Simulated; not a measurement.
BeZnO2 as one 4-atom ordering (P3m1) on the wurtzite lattice at its r2SCAN geometry, run at 2 levels of theory. The cell comes from a prototype generator: it can be a known phase or a hypothetical one. Spin polarisation is off.

The r2SCAN input:
```yaml
crystal:
  lattice:
    - [2.9329161421, 0.0, 0.0]
    - [-1.466458071, 2.5399798862, 0.0]
    - [0.0, 0.0, 4.9539159733]
  atoms:
    - { symbol: Be, position: [0.3333333333, 0.6666666667, 0.0088623103] }
    - { symbol: Zn, position: [0.6666666667, 0.3333333333, 0.5102631527] }
    - { symbol: O, position: [0.3333333333, 0.6666666667, 0.3285717376] }
    - { symbol: O, position: [0.6666666667, 0.3333333333, 0.9023027994] }
kpoints:
  mp_grid: { grid: [12, 12, 6] }
  band_path:
    path:
      - [0.0, 0.0, 0.0]
      - [0.5, 0.0, 0.0]
      - [0.3333333333, 0.3333333333, 0.0]
      - [0.0, 0.0, 0.5]
      - [0.5, 0.0, 0.5]
      - [0.3333333333, 0.3333333333, 0.5]
    npoints: 1
hamiltonian:
  xc: r2scan
scf:
  occupations: { method: fixed }
  n_extra_bands: 5
output:
  forces: true
  stress: true
  eigenvalues: true
```

Main results, then, where recorded, the levels near the gap in eV from the Fermi energy (columns number the bands from 0), one row a point of the path (Γ, M, K, A, L, H):
```
Crystal: 4 atoms, lattice volume = 36.904 Å³
Symmetry: 6 space group operations
Space group: P3m1 (ITA 156)
```
```
Basis set: ecut = 500 eV, 955 PW (Γ)
k-points: 100 of 864 (time reversal used)
SCF 1 converged in 8 iterations: F = -4559.552219 eV  dr2 = 1.55e-8
Free energy (F): -4559.552219 eV
Fermi energy:    7.103347 eV
--- Forces (eV/Å), atoms counted from 1 ---
  atom   1  Be      0.00000      0.00000    -0.00433
  atom   2  Zn      0.00000      0.00000    -0.00258
  atom   3  O       0.00000      0.00000      0.00312
  atom   4  O       0.00000      0.00000      0.00363
--- Stress (GPa, compression-positive) ---
        0.018757       0.000000       0.000000
        0.000000       0.018757       0.000000
        0.000000       0.000000       0.047863
  P = ⅓ Tr σ = 0.0285 GPa (0.285 kbar)
```
```tsv
band_8	band_9	band_10	band_11	band_12	band_13	band_14	band_15
-1.941	-1.941	-0.847	0.000	0.000	2.811	8.474	10.878
-3.523	-3.163	-3.102	-2.362	-0.697	7.294	8.052	9.057
-4.360	-3.527	-2.562	-2.545	-1.814	7.363	9.781	10.070
-2.496	-1.746	-1.746	-0.170	-0.170	4.630	7.052	11.855
-3.841	-2.668	-2.558	-1.673	-1.167	6.713	6.760	11.423
-4.263	-3.845	-2.618	-2.091	-1.441	8.249	8.772	9.327
```

r2SCAN gives a direct gap of 2.81 eV at Γ.

HSE06. Against the first input these blocks differ (the band path and keys that only write files left aside):
```yaml
kpoints:
  mp_grid: { grid: [9, 9, 4] }
hamiltonian:
  xc: hse06
```

```
Basis set: ecut = 420 eV, 713 PW (Γ)
k-points: 43 of 324 (time reversal used)
SCF 1 stopped early in 2 iterations: F = -4549.375617 eV  dr2 = 2.28e-4
Exchange kernel: α = 0.2500, screened, ω = 0.2079 Å⁻¹, Wigner–Seitz truncation, v(0) = 1046.3096 eV·Å³, q-mesh 9×9×4
SCF 2 stopped early in 7 iterations: F = -4549.261549 eV  dr2 = 7.49e-7
hybrid outer 1: dexx = +1.416e-2 eV, tail = 5.33e-5 eV
SCF 3 converged in 6 iterations: F = -4549.260933 eV  dr2 = 4.00e-9
hybrid outer 2: dexx = +9.141e-7 eV, tail = 2.76e-8 eV, Δε = 5.92e-3 eV, ΔF = 7.34e-3 eV/Å
SCF 4 converged in 2 iterations: F = -4549.260933 eV  dr2 = 1.81e-10
hybrid outer 3: dexx = +5.557e-10 eV, tail = 4.79e-10 eV, Δε = 6.77e-5 eV, ΔF = 6.46e-5 eV/Å
Free energy (F): -4549.260933 eV
Fermi energy:    6.155442 eV
--- Forces (eV/Å), atoms counted from 1 ---
  atom   1  Be      0.00000      0.00000      0.09414
  atom   2  Zn      0.00000      0.00000    -0.12785
  atom   3  O       0.00000      0.00000      0.02471
  atom   4  O       0.00000      0.00000      0.00906
--- Stress (GPa, compression-positive) ---
        0.939767       0.000000       0.000000
        0.000000       0.939767       0.000000
        0.000000       0.000000      -0.218754
  P = ⅓ Tr σ = 0.5536 GPa (5.536 kbar)
```
```tsv
band_8	band_9	band_10	band_11	band_12	band_13	band_14	band_15
-1.859	-1.859	-0.845	0.000	0.000	4.064	9.658	12.202
-3.982	-3.445	-3.164	-2.422	-0.740	8.498	9.366	10.318
-4.441	-3.893	-2.880	-2.634	-2.025	8.527	11.016	11.678
-2.904	-1.663	-1.663	-0.186	-0.186	5.941	8.258	13.030
-4.552	-2.689	-2.673	-1.728	-1.245	7.891	7.990	12.858
-4.431	-4.322	-2.965	-2.251	-1.443	9.501	9.937	10.815
```

HSE06 gives a direct gap of 4.06 eV at Γ. With the atoms held, the mean pressure is +0.6 GPa (compression positive). (The program warns that its thresholds are loose for a hybrid's stress.)

Small level splittings and stresses of the hybrids carry the error of their coarser meshes.

Totals of different functionals can't be compared.

The meshes of the hybrids are coarse, so their gaps aren't converged to the digits shown.

Time and hardware: 5 timed runs behind this (inputs of 4 atoms) took 5.6 s to 1.9 min of wall time each (median 40 s), on 2 threads of Arm Neoverse V1. Of these: r2SCAN single point, 11 s; r2SCAN relaxation, 40 s; HSE06 single point, 1.9 min. Launch command: `dft run input.yaml --threads 2 --pin off --max-ram 2211MiB --backend cpu --events-out ev --progress --plain --runs-dir out`. This isn't a like-for-like benchmark. The hosts were shared, and the program was a development build.
